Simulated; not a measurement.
Structure optimisation: palladium, diamond

The calculation used an electronic-structure code, DFT, RPBE, plane waves (420 eV) with PAW, scalar-relativistic. The PAW files were generated under PBE, with cores re-solved for the functional.

k-point mesh 10×10×10, Fermi-Dirac smearing 0.05 eV, starting moments 0.50 ×2 μB. Cell and atoms relax.

Starting structure:

```yaml
crystal:
  lattice:
    - [0.0, 2.7082278367, 2.7082278367]
    - [2.7082278367, 0.0, 2.7082278367]
    - [2.7082278367, 2.7082278367, 0.0]
  atoms:
    - { symbol: Pd, position: [0.125, 0.125, 0.125], spin: 0.5 }
    - { symbol: Pd, position: [0.875, 0.875, 0.875], spin: 0.5 }
hamiltonian:
  xc: rpbe
  pseudopotentials:
    kind: paw
    paw:
      Pd: "pseudopotentials/Pd.paw"
basis:
  ecutwfc: 420
  fft_grid_basis: typed
kpoints:
  mp_grid: { grid: [10, 10, 10], shift: [0, 0, 0] }
magnetization:
  spin_polarized: true
scf:
  occupations: { method: fermi_dirac, width: 0.05 }
relax:
  max_steps: 60
  f_tol: 0.01
  cell: {}
output:
  write_density: true
  write_potential: true
  elf: true
  volumetric_format: npy
```

The pressure at the start is 28.3 GPa. By how much does the volume change?

From 19.86 to 25.62 Å³ per atom, 29.0 %. The final cell has a = 5.896 Å.

How much energy does the relaxation gain?

386.0 meV per atom.

Which magnetic state does it end in?

ferromagnetic, net 0.45 μB per atom; moments 0.45 ×2 μB.

The RPBE relaxation behind this (2 atoms in its input) took 21 s (wall time) on 2 threads of Intel Xeon Platinum 8259CL (Skylake/Cascade Lake). The host was shared, so the time is rough. The program was a development build.
